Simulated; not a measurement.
Theory: DFT PBE, scalar-relativistic, plane waves, PAW. Each cell gets a short relaxation within its symmetry: 420 eV, a coarse mesh through Γ, smearing of 0.2 eV, at most 16 steps to 0.08 eV/Å and 0.8 GPa. Magnetic atoms start with parallel moments. Energies are free energies per atom, good to about 0.1 eV/atom between metallic cells, end volumes are rough, and groups of ends are read at 0.1 Å.

Two trial cells of MnAs, not yet relaxed:

A.

```
CELL_PARAMETERS angstrom
0.00000 2.81471 2.81471
2.81471 0.00000 2.81471
2.81471 2.81471 0.00000
ATOMIC_POSITIONS crystal
Mn 0.50000 0.50000 0.50000
As 0.00000 0.00000 0.00000
```

B.

```
CELL_PARAMETERS angstrom
-1.79650 1.79650 2.87133
1.79650 -1.79650 2.87133
1.79650 1.79650 -2.87133
ATOMIC_POSITIONS crystal
Mn 0.50000 0.50000 0.00000
As 0.00000 0.00000 0.00000
```

Question: Which is lower as given, and which after relaxing?

Answer: As given, B is lower by 0.16 eV/atom. Relaxed, both fall into the same structure. A goes from Fm-3m at 22.3 Å³/atom to Fm-3m at 17.3 Å³/atom and gains 0.24 eV/atom. B goes from I4/mmm at 18.5 Å³/atom to Fm-3m at 17.3 Å³/atom and gains 0.07 eV/atom. The closest pair in A goes from Mn–As at 2.81 Å to Mn–As at 2.59 Å. The closest pair in B goes from Mn–As at 2.54 Å to Mn–As at 2.58 Å. At the end, in A: Mn has 6 As at 2.59 Å; As is surrounded by 6 Mn at 2.59 Å.

Other magnetic orders may lie lower.

Time and hardware: of two of the runs behind this (PBE cell relaxation; inputs of 2 atoms), the shorter took 5.1 s of wall time and the longer 11 s, on one thread of AMD EPYC 9R45 (Zen 5). Launch command: `dft run input.yaml --threads 1 --pin off --max-ram 2560MiB --backend cpu --events-out ev --progress --plain --runs-dir out`. The hosts were shared, and the program was a development build.
